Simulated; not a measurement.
**Band structure of Ni**

```
Ni
1.0
     0.00000    1.75961    1.75961
     1.75961    0.00000    1.75961
     1.75961    1.75961    0.00000
Ni
1
Direct
  0.00000 0.00000 0.00000
```

The cell was built from the fcc type and relaxed in the same program, and has space group Fm-3m; it needn't be a known or the stable phase.

All numbers below come from DFT, r2SCAN, all-electron LAPW, scalar-relativistic.

Settings: a Γ-centred 18×18×18 k mesh, Fermi–Dirac smearing of 0.08 eV, basis error target 1 meV/atom, spin-polarised from start moments Ni 1.5 μB, ending with a cell moment of 0.76 μB.

Points in fractions of the reciprocal vectors of this cell: Γ (0, 0, 0), X (0.5, 0, 0.5), U (0.625, 0.25, 0.625), K (0.375, 0.375, 0.75), L (0.5, 0.5, 0.5), W (0.5, 0.25, 0.75). The path joins them by straight lines in the order Γ–X–U–K–Γ–L–W–X; legs that retrace an earlier one aren't tabulated. Energies are in eV from the Fermi level.

(1) List the spin-up levels at W between -8 and 6 eV.

(2) List the spin-up levels at L between -8 and 6 eV.

(3) List the spin-down levels at L between -8 and 6 eV.

(4) What is the band gap?

## Answers

(1) -4.24, -3.65 (×2), -1.76, -1.08.

(2) -5.38, -2.94 (×2), -1.13 (×2), -0.53, 5.52.

(3) -4.67, -1.97 (×2), -0.77, 0.20 (×2).

(4) none: bands cross the Fermi level, a metal.

The run behind this took 37 s (wall time) on one thread (processor not recorded). The program was a development build.
